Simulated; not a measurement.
The elements of this relaxed trial crystal are hidden behind letters.

```
lattice vectors (Å)
   4.7199    0.0000    0.0000
   0.0000    4.7199    0.0000
   0.0000    0.0000    6.8097
fractional positions
X 0.5000 0.5000 0.5000
Z 0.0000 0.0000 0.0000
Q 0.5000 0.0000 0.2315
Q 0.0000 0.5000 0.7685
Q 0.5000 0.0000 0.7685
Q 0.0000 0.5000 0.2315
```

Method: DFT PBE, scalar-relativistic, plane waves, PAW. The final run on the 6-atom cell used 420 eV, a Γ-centred 6×6×4 mesh, 0.02 eV smearing and no spin polarisation.

```
Space group                              : P4/mmm (No. 123)
Conventional cell                        : a = 4.720 Å, c = 6.810 Å
Volume per atom                          : 25.28 Å³
Density                                  : 2.78 g/cm³
Energy over the elements                 : −2.017 eV/atom
Gap on the 6×6×4 mesh of the 6-atom cell : 3.14 eV
```

Energies are uncorrected and count from the elements' standard states at the same level.

Problem. X is an s-block element of period 5, Z is an s-block element of period 3 and Q is a p-block element of period 3. Which elements are they?

Solution. X = Sr, Z = Mg, Q = Cl, so the formula is SrMgCl4. Density times volume gives a mean mass of 2.78 × 25.28/1.6605 = 42.3 u per atom, and this set has 42.3 u. Among the elements that the hints allow, noble gases aside, only these give it. Sr is surrounded by 8 Cl at 2.99 Å; Mg has 8 Cl at 2.84 Å; Cl has 2 Mg at 2.84 Å, 2 Sr at 2.99 Å, 5 Cl at 3.15–3.34 Å and 1 Cl at 3.66 Å.

Kohn–Sham gaps at this level usually fall short of measured ones. A later test with randomly moved atoms led to a structure 127 meV/atom lower, so this end is a saddle point or a shallow minimum.

Wall-clock times with 6 atoms in the input, where recorded: PBE single point, 3.4 s; PBE cell relaxation (2 runs), 16 to 24 s each. They ran on one thread of Arm Neoverse V2. Launch command: `dft run input.yaml --threads 1 --pin off --max-ram 2048MiB --backend cpu --events-out ev --progress --plain --runs-dir out`. This isn't a like-for-like benchmark. The hosts were shared with other jobs. The program was a development build.
